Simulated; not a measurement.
The elements of this relaxed trial crystal are hidden behind letters.

```
lattice vectors (Å)
   0.0000    3.6876    3.6876
   3.6876    0.0000    3.6876
   3.6876    3.6876    0.0000
fractional positions
X 0.2500 0.2500 0.2500
X 0.7500 0.7500 0.7500
Z 0.5000 0.5000 0.5000
```

Computed with DFT PBE, scalar-relativistic, plane waves, PAW. Settings of the last relaxation (3-atom cell): 420 eV, 10×10×10 k points, Gaussian smearing of 0.02 eV, no spin polarisation.

```
Space group                                 : Fm-3m (No. 225)
Conventional cell                           : a = 7.375 Å
Volume per atom                             : 33.43 Å³
Density                                     : 7.30 g/cm³
Formation energy                            : −0.24 eV/atom
Gap on the 10×10×10 mesh of the 3-atom cell : 0 eV (the bands meet within 0.015 eV)
```

Energies are uncorrected and count from the elements' standard states at the same level.

Question: X is a p-block element of period 6 and Z is a p-block element of period 3. Which elements are they?

Answer: X = Tl, Z = S, so the formula is Tl2S, here in the anti-fluorite type. Density times volume gives a mean mass of 7.30 × 33.43/1.6605 = 147.0 u per atom, and this set has 146.9 u. Tl has 4 S at 3.19 Å and 6 Tl at 3.69 Å; S has 8 Tl at 3.19 Å. Other sets within the hints have nearly the same mass, so mass alone doesn't settle it; this one was computed.

The end has I4/mmm (No. 139) at a tolerance of 0.01 Å; the cell shown is made exact in the group found at 0.05 Å. These runs have no spin–orbit coupling, which can matter for Tl. The zero gap may come from the functional, which often closes small gaps. Symmetry constrained the relaxation, so the result can be a saddle point. Another cell of the same search, in P-3m1, lies 116 meV/atom lower, so this cell isn't the stable form at this level.

Timing: 3 of the runs behind this (PBE cell relaxation; inputs of 3 atoms) took 5 to 16 s of wall time each, on one thread of AMD EPYC 9R45 (Zen 5). Launch command: `dft run input.yaml --threads 1 --pin off --max-ram 2560MiB --backend cpu --events-out ev --progress --plain --runs-dir out`. The hosts were shared, so the times are rough. The program was a development build.
